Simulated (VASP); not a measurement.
# Mo (Im-3m) in VASP: a series of runs, part 2 of 2

VASP 6.6.1. The steps go on from the part before.

**3. Relaxation of cell and atoms, PBE, target pressure 22 GPa, at which the enthalpy is minimised**

This run uses another cell than the first one, of 14.71 Å³/atom, 0.944 times its volume.

INCAR

```
SYSTEM = Mo
  PREC = Accurate
  ENCUT = 520
  EDIFF = 1E-7
  ISMEAR = 0
  SIGMA = 0.3
  LREAL = .False.
  LASPH = .True.
  NELM = 80
  ALGO = Normal
  ISIF = 3
  LWAVE = .False.
  LCHARG = .False.
  GGA = PE
  IBRION = 2
  NSW = 80
  EDIFFG = -0.002
  PSTRESS = 220.0
```

KPOINTS

```
Automatic mesh
0
Gamma
  18 18 18
  0 0 0
```

POSCAR

```
Mo                                      
1.0
   -1.5436933071      1.5436933071      1.5436933071
    1.5436933071     -1.5436933071      1.5436933071
    1.5436933071      1.5436933071     -1.5436933071
  Mo            
     1
Direct
     0.0000000000000000    0.0000000000000000    0.0000000000000000
```

Potentials or basis: VASP PAW PBE potentials, release 64 (Mo_sv).

On the command line:

```
> cat potpaw_PBE.64/Mo_sv/POTCAR > POTCAR
> mpirun -np 1 vasp_std > vasp.out
```

OUTCAR:

```text
SYSTEM = Mo
   PREC = Accurate
   ENCUT = 520
   EDIFF = 1E-7
   ISMEAR = 0
   LREAL = .False.
   LASPH = .True.
   NELM = 80
   ISIF = 3
   GGA = PE
   IBRION = 2
   NSW = 80
   EDIFFG = -0.002
   PSTRESS = 220.0

 ion  position               nearest neighbor table
   1  0.000  0.000  0.000-

  LATTYP: Found a body centered cubic cell.
 ALAT       =     3.0873866142

  Lattice vectors:

 A1 = (  -1.5436933071,   1.5436933071,   1.5436933071)
 A2 = (   1.5436933071,  -1.5436933071,   1.5436933071)
 A3 = (   1.5436933071,   1.5436933071,  -1.5436933071)

Analysis of symmetry for initial positions (statically):
=====================================================================
 Subroutine PRICEL returns:
 Original cell was already a primitive cell.

 Routine SETGRP: Setting up the symmetry group for a
 body centered cubic supercell.

 Subroutine GETGRP returns: Found 48 space group operations
 (whereof 48 operations were pure point group operations)
 out of a pool of 48 trial point group operations.

The static configuration has the point symmetry O_h .

Analysis of symmetry for dynamics (positions and initial velocities):
=====================================================================
 Subroutine PRICEL returns:
 Original cell was already a primitive cell.

 Routine SETGRP: Setting up the symmetry group for a
 body centered cubic supercell.

 Subroutine GETGRP returns: Found 48 space group operations
 (whereof 48 operations were pure point group operations)
 out of a pool of 48 trial point group operations.

The dynamic configuration has the point symmetry O_h .

 Subroutine INISYM returns: Found 48 space group operations
 (whereof 48 operations are pure point group operations),
 and found     1 'primitive' translations

[... 126 lines left out ...]
  energy-cutoff  :      520.00
  volume of cell :       14.71
 maximum number of plane-waves:       410
   NGX =  9   NGY =  9   NGZ =  9

--------------------------------------- Ionic step        1  -------------------------------------------

 number of electron      13.9999997 magnetization

 Free energy of the ion-electron system (eV)
  ---------------------------------------------------
  ext. energy  EPLUGINS =         0.00000000
  ---------------------------------------------------
  free energy    TOTEN  =       -10.87569508 eV

  energy without entropy =      -10.84655943  energy(sigma->0) =      -10.86112726

------------------------ aborting loop because EDIFF is reached ----------------------------------------

  FORCE on cell =-STRESS in cart. coord.  units (eV):
  Direction    XX          YY          ZZ          XY          YZ          ZX
  --------------------------------------------------------------------------------------
  -------------------------------------------------------------------------------------
  Total        2.0244327      2.0244327      2.0244327      0.0000000      0.0000000     -0.0000000
  in kB      220.4300878    220.4300878    220.4300878      0.0000000      0.0000000     -0.0000000
  external PRESSURE =       0.4300878 kB  Pullay stress =     220.0000000 kB
[... 61 lines left out ...]
--------------------------------------- Ionic step        3  -------------------------------------------

 number of electron      13.9999997 magnetization

 Free energy of the ion-electron system (eV)
  ---------------------------------------------------
  ext. energy  EPLUGINS =         0.00000000
  ---------------------------------------------------
  free energy    TOTEN  =       -10.87590267 eV

  energy without entropy =      -10.84676522  energy(sigma->0) =      -10.86133395

 E-fermi :  13.6028     XC(G=0): -13.7342

 val. band max:       13.5502082696   @ k =  -0.4444   0.5000   0.2778
 cond. band min:      13.6075054327   @ k =  -0.3889   0.4444   0.2778
 fundamental gap:      0.0572971631
 Fermi energy:        13.6027712167

 k-point     1 :       0.0000    0.0000    0.0000
  band No.  band energies     occupation
      1     -47.7052      2.00000
      2     -20.8176      2.00000
      3     -20.8176      2.00000
      4     -20.8176      2.00000
      5       6.1673      2.00000
      6      12.1051      2.00000
      7      12.1051      2.00000
      8      12.1051      2.00000
      9      15.3617      0.00000
     10      15.3617      0.00000
     11      28.5053      0.00000
[... 309 lines left out ...]
 k-point    24 :       0.3889    0.1111   -0.0000
  band No.  band energies     occupation
      1     -47.3680      2.00000
      2     -22.4036      2.00000
      3     -21.4000      2.00000
      4     -20.9079      2.00000
      5       8.3438      2.00000
      6      10.0688      2.00000
      7      13.6999      0.64713
      8      15.2841      0.00000
      9      16.5463      0.00000
     10      19.4533      0.00000
     11      26.0968      0.00000

 [... further k-points ...]

------------------------ aborting loop because EDIFF is reached ----------------------------------------

  FORCE on cell =-STRESS in cart. coord.  units (eV):
  Direction    XX          YY          ZZ          XY          YZ          ZX
  --------------------------------------------------------------------------------------
  -------------------------------------------------------------------------------------
  Total        2.0212669      2.0212669      2.0212669     -0.0000000     -0.0000000      0.0000000
  in kB      220.0627900    220.0627900    220.0627900     -0.0000000     -0.0000000      0.0000000
  external PRESSURE =       0.0627900 kB  Pullay stress =     220.0000000 kB
[... 20 lines left out ...]
  energy  without entropy=      -10.8467652244  energy(sigma->0) =      -10.86133395

  enthalpy is  TOTEN    =        -8.8552125006 eV   P V=        2.0206901698

 reached required accuracy - stopping structural energy minimisation
```

CONTCAR:

```text
Mo
   1.00000000000000
    -1.5437461221104203    1.5437461221104203    1.5437461221104203
     1.5437461221104203   -1.5437461221104203    1.5437461221104203
     1.5437461221104203    1.5437461221104203   -1.5437461221104203
  Mo
     1
Direct
     0.0000000000000000    0.0000000000000000    0.0000000000000000

  0.00000000E+00  0.00000000E+00  0.00000000E+00
```

Run time: 24 s. Hardware: 1 thread of AMD EPYC 9R45 (Zen 5), shared host; peak memory 0.12 GiB.

What came out:

```
Free energy                                            : -10.8759 eV
Relaxed volume                                         : 14.72 Å³/atom
Relaxed cell                                           : a = 2.674 Å, b = 2.674 Å, c = 2.674 Å, α = 109.47°, β = 109.47°, γ = 109.47°
Space group after relaxing (to 0.05 Å)                 : Im-3m (No. 229)
Energy change on relaxing (the enthalpy is what falls) : -0.2 meV/atom
Ionic steps                                            : 3
Pressure after relaxing                                : 22.0 GPa
Band gap on the k mesh                                 : none (metal or under the smearing width)
```

Step by step:
```csv
step,energy change (eV),largest force (eV/Å),pressure (GPa),volume (Å³)
1,0.0000,0.0000,22.04,14.71
2,-0.0012,0.0000,21.85,14.72
3,-0.0002,0.0000,22.01,14.72
```

Final structure:
```
CELL_PARAMETERS angstrom
-1.54375 1.54375 1.54375
1.54375 -1.54375 1.54375
1.54375 1.54375 -1.54375
ATOMIC_POSITIONS crystal
Mo 0.00000 0.00000 0.00000
```

Levels at points of the mesh, in eV from the Fermi level:
```tsv
k point	band 3	band 4	band 5	band 6	band 7	band 8	band 9	band 10	band 11
(0.00, 0.00, 0.00)	-34.42	-34.42	-7.44	-1.50	-1.50	-1.50	1.76	1.76	14.90
(0.50, 0.00, 0.00)	-34.95	-34.44	-5.71	-3.71	1.83	1.87	2.51	5.17	12.07
(0.50, 0.50, 0.50)	-35.58	-35.58	-5.94	-5.94	4.33	4.33	4.33	9.54	9.54
```

Caveat: the cell is relaxed towards a set pressure, so the enthalpy falls and the energy may rise.

**4. Vibrations by finite differences, PBE**

This run uses another cell than the first one, of 14.72 Å³/atom, 0.944 times its volume.

INCAR

```
SYSTEM = Mo
ALGO = Normal
EDIFF = 1E-8
ENCUT = 520
GGA = PE
IBRION = 6
ISIF = 3
ISMEAR = 0
LASPH = .True.
LCHARG = .False.
LREAL = .False.
LWAVE = .False.
NBANDS = 13
NELM = 80
NFREE = 2
NSW = 1
POTIM = 0.015
PREC = Accurate
SIGMA = 0.3
```

KPOINTS

```
k-points
0
Gamma
  18 18 18
  0 0 0
```

POSCAR

```
Mo                                      
1.0
   -1.5437461221      1.5437461221      1.5437461221
    1.5437461221     -1.5437461221      1.5437461221
    1.5437461221      1.5437461221     -1.5437461221
  Mo            
     1
Direct
     0.0000000000000000    0.0000000000000000    0.0000000000000000
```

On the command line:

```
> cat potpaw_PBE.64/Mo_sv/POTCAR > POTCAR
> mpirun -np 1 vasp_std > vasp.out
```

Wall time 12 min (1 thread of AMD EPYC 9R45 (Zen 5), shared host); peak memory 0.52 GiB.

It converged, with:

| Property | Result |
| --- | --- |
| Elastic constants C11, C12, C44 | 579, 232, 130 GPa |
| Voigt bulk modulus | 348 GPa |

Elastic tensor in Voigt notation (GPa, in the Cartesian axes of the cell as first typed):
```
579 232 232   0   0   0
232 579 232   0   0   0
232 232 579   0   0   0
  0   0   0 130   0   0
  0   0   0   0 130   0
  0   0   0   0   0 130
```

Clamped-ion elastic tensor (GPa):
```
579 232 232   0   0   0
232 579 232   0   0   0
232 232 579   0   0   0
  0   0   0 130   0   0
  0   0   0   0 130   0
  0   0   0   0   0 130
```

Note on the elastic constants: the cell is under a pressure of 22.0 GPa, the mean of the first three numbers on the first "in kB" line of OUTCAR. That line isn't among those quoted here. By convention, VASP's IBRION = 6 tables give the curvature of the energy in logarithmic strain, while the moduli and stability follow from the slopes of stress against strain. In a stressed cell the two differ by the pressure in the nine constants of the upper-left block (C11, C12, …, C33). So 22.0 GPa was added to those nine, and the others, such as C44, are unchanged. That makes C11 579 GPa in place of 557, and the Voigt bulk modulus 348 GPa in place of 326.

Caveat: elastic constants of metals need much finer meshes, so these are rough.
